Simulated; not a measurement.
## Structure relaxation of NbCd₃

The calculation used DFT PBE, scalar-relativistic, plane waves, PAW. Cutoff 420 eV, Γ-centred k mesh, Gaussian smearing, no spin polarisation in the final step.

The start puts NbCd₃ on the A15 structure type (Pm-3n, No. 223), with Nb in place of Si, Cd in place of Cr, at a guessed volume.

```xyz
8
Lattice="5.3441 0.0000 0.0000 0.0000 5.3441 0.0000 0.0000 0.0000 5.3441" Properties=species:S:1:pos:R:3 pbc="T T T"
Nb    0.0000    0.0000    0.0000
Nb    2.6720    2.6720    2.6720
Cd    0.0000    2.6720    1.3360
Cd    0.0000    2.6720    4.0081
Cd    1.3360    0.0000    2.6720
Cd    4.0081    0.0000    2.6720
Cd    2.6720    4.0081    0.0000
Cd    2.6720    1.3360    0.0000
```

Cell and atoms relax at zero pressure; the relaxation can't lower the symmetry of the start. After a coarse first stage the cell is made exact in the group found at 0.06 Å.

The zero of energy is the elements' standard structures at the same level; no fitted shifts are applied.

Problem. Describe the relaxed structure.

Solution. It keeps Pm-3n (No. 223). The result has the A15 structure. Conventional cell: a = 5.542 Å. Nb is coordinated by 12 Cd at 3.10 Å; Cd is coordinated by 2 Cd at 2.77 Å, 4 Nb at 3.10 Å and 8 Cd at 3.39 Å.

```cif
data_structure
_symmetry_space_group_name_H-M 'Pm-3n'
_symmetry_Int_Tables_number 223
_cell_length_a 5.5417
_cell_length_b 5.5417
_cell_length_c 5.5417
_cell_angle_alpha 90.000
_cell_angle_beta 90.000
_cell_angle_gamma 90.000
_cell_volume 170.19
loop_
_atom_site_label
_atom_site_type_symbol
_atom_site_symmetry_multiplicity
_atom_site_Wyckoff_symbol
_atom_site_fract_x
_atom_site_fract_y
_atom_site_fract_z
_atom_site_occupancy
Nb1 Nb 2 a 0.00000 0.00000 0.00000 1
Cd1 Cd 6 c 0.00000 0.50000 0.25000 1
```

Problem. What are its volume, energy, density and gap?

Solution. The volume per atom is 21.27 Å³. The density is 8.39 g/cm³. The energy over the elements is 0.52 eV/atom and the gap on the 8×8×8 mesh is 0 eV (a metal).

The final run used a 8×8×8 mesh on its 8-atom cell and 0.10 eV smearing. The k mesh leaves about 4 meV/atom of noise in metals. Symmetry constrained the relaxation, so the result can be a saddle point.

Cost: 3 runs of about 1.6 core-minutes in all, on Intel Xeon 6975P-C (Granite Rapids) (shared hosts).